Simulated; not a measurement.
The elements of this relaxed trial crystal are hidden behind letters.

```
lattice vectors (Å)
  -2.2742   16.0423    2.3110
   2.2742  -16.0423    2.3110
   2.2742   16.0423   -2.3110
fractional positions
X 0.3832 0.9851 0.3980
X 0.5871 0.9851 0.6020
X 0.9881 0.9881 0.0000
Z 0.5019 0.0019 0.5000
Z 0.8955 0.9989 0.8966
Z 0.3443 0.0477 0.2966
Z 0.7510 0.0477 0.7034
Z 0.1024 0.9989 0.1034
Q 0.7739 0.9748 0.7991
Q 0.1757 0.9748 0.2009
```

Method: DFT PBE, scalar-relativistic, plane waves, PAW. Cutoff 420 eV, Γ-centred 8×8×8 mesh (10-atom cell), Gaussian smearing of 0.02 eV, no spin polarisation.

```
Space group                               : Imm2 (No. 44)
Conventional cell                         : a = 4.548 Å, b = 32.085 Å, c = 4.622 Å
Volume per atom                           : 33.73 Å³
Density                                   : 7.76 g/cm³
Formation energy                          : −0.454 eV/atom
Gap on the 8×8×8 mesh of the 10-atom cell : 0.70 eV
```

Energies are uncorrected and count from the elements' standard states at the same level.

Question: X is a p-block element of period 5, Z is a p-block element of period 6 and Q is a p-block element of period 4. Which elements are they?

Answer: X = Te, Z = Pb, Q = Se, so the formula is Te3Pb5Se2. Density times volume gives a mean mass of 7.76 × 33.73/1.6605 = 157.6 u per atom, and this set has 157.7 u. Te on a site of symmetry m has 6 Pb at 3.20–3.29 Å; Pb on a site of symmetry mm2 is surrounded by 6 Te at 3.20–3.29 Å; around Se lie 4 Pb at 3.01–3.13 Å and 2 Pb at 3.49 Å; 3 more sites not described. Other sets within the hints have nearly the same mass, so mass alone doesn't settle it; this one was computed.

Spin–orbit coupling, which can matter for Pb and Te, is left out. Kohn–Sham gaps at this level usually fall short of measured ones. The missing spin–orbit coupling can work the other way here. This cell was reached by moving the atoms of another relaxed cell at random and relaxing again, last within the group found; it had no such test of its own.

Wall-clock times with 10 atoms in the input, where recorded: PBE single point, 39 s; PBE cell relaxation, 7.7 min. They ran on 4 threads of Intel Xeon at 2.7 GHz. Launch command: `dft run input.yaml --threads 4 --pin off --max-ram 8192MiB --backend cpu --events-out ev --progress --plain --runs-dir out`. The times give a sense of scale, and aren't a controlled comparison. The hosts were shared with other jobs. The program was a development build.
